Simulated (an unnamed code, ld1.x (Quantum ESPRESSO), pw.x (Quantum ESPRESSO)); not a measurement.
## rhenium (Re): does the TM potential hold in the solid?

Re (Z = 75), norm-conserving Troullier–Martins (Kleinman–Bylander form), made with ld1.x (Quantum ESPRESSO) 7.5 (PBEsol, scalar-relativistic). Core [Xe] 4f14, reference 5d5 6s2 6p0. Waves: 6p (bound, empty): rc 2.45 bohr; 5d (bound): rc 1.95 bohr; 6s (bound): rc 2.55 bohr. Local part: the s channel. Core correction: Bessel-smoothed model core inside 1.45 bohr.

Atomic tests: cutoffs needed: 35 Ry and 40 Ry (the cutoffs (Ry, on a coarse ladder) from which the occupation-weighted sum of valence levels, in a spherical-Bessel basis at the reference potential, stays within 10 and 1 mRy of its value at 400 Ry); ghost test: no extra level below or beside the all-electron valence levels (p, d, s, f tested) (spherical-Bessel basis up to 400 Ry, 20 bohr box); largest excitation error: -680 meV (all-electron minus pseudo) for 5d3 6s0 6p0, out of 7 test configurations.

Crystal test: bcc Re in pw.x 7.5, no spin, 15³ k-points, Fermi–Dirac smearing 0.01 Ry, cutoffs 50/200 Ry. The lattice is a test structure that the element need not adopt, and mesh and smearing are coarse.

pw.x input:

```
&control
  calculation='scf', prefix='x', pseudo_dir='./', outdir='./tmp', tstress=.true., disk_io='none'
/
&system
  ibrav=0, nat=1, ntyp=1, ecutwfc=50, ecutrho=200, nbnd=11,
  occupations='smearing', smearing='fd', degauss=0.01
/
&electrons
  conv_thr=1e-09, mixing_beta=0.4, electron_maxstep=70
/
ATOMIC_SPECIES
Re 1.0 Re.UPF
CELL_PARAMETERS angstrom
  -1.54241875 1.54241875 1.54241875
  1.54241875 -1.54241875 1.54241875
  1.54241875 1.54241875 -1.54241875
ATOMIC_POSITIONS crystal
Re 0.0000 0.0000 0.0000
K_POINTS automatic
15 15 15 0 0 0
```

```bash
pw.x < Re.scf.in > Re.scf.out
```

**Question.** How does the run end?

**Answer.** It converges; the pressure is 16.39 GPa against 0.85 GPa from all-electron LAPW. This is a poor potential for the solid. The log shows:

```
     number of electrons       =         7.00
     number of Kohn-Sham states=           11
     kinetic-energy cutoff     =      50.0000  Ry
     charge density cutoff     =     200.0000  Ry
     scf convergence threshold =      1.0E-09
     Exchange-correlation= PBESOL
     number of k points=   120  Fermi-Dirac smearing, width (Ry)=  0.0100
     iteration #  1     ecut=    50.00 Ry     beta= 0.40
     total energy              =     -51.61933939 Ry
     estimated scf accuracy    <       0.02896102 Ry
     iteration #  2     ecut=    50.00 Ry     beta= 0.40
     total energy              =     -51.61857311 Ry
     estimated scf accuracy    <       0.00510115 Ry
     iteration #  3     ecut=    50.00 Ry     beta= 0.40
     total energy              =     -51.61924513 Ry
     estimated scf accuracy    <       0.00015499 Ry
     iteration #  4     ecut=    50.00 Ry     beta= 0.40
     total energy              =     -51.61925782 Ry
     estimated scf accuracy    <       0.00000481 Ry
     iteration #  5     ecut=    50.00 Ry     beta= 0.40
     total energy              =     -51.61925907 Ry
     estimated scf accuracy    <       0.00000006 Ry
     iteration #  6     ecut=    50.00 Ry     beta= 0.40
     total energy              =     -51.61925909 Ry
     estimated scf accuracy    <          3.4E-09 Ry
     iteration #  7     ecut=    50.00 Ry     beta= 0.40
     the Fermi energy is    18.1757 ev
!    total energy              =     -51.61925910 Ry
     estimated scf accuracy    <          7.6E-11 Ry
     smearing contrib. (-TS)   =      -0.00517164 Ry
     The total energy is F=E-TS. E is the sum of the following terms:
     one-electron contribution =      15.07328638 Ry
     hartree contribution      =       0.42514510 Ry
     xc contribution           =     -36.52284571 Ry
     ewald contribution        =     -30.58967322 Ry
     convergence has been achieved in   7 iterations
          total   stress  (Ry/bohr**3)                   (kbar)     P=      163.87
     Message from routine punch:
     Nothing written, as per user request (disk_io='none')
```

One of the runs behind this took 1.4 s (wall time) on one thread of Arm Neoverse V2. The machine was shared, so the time is rough.
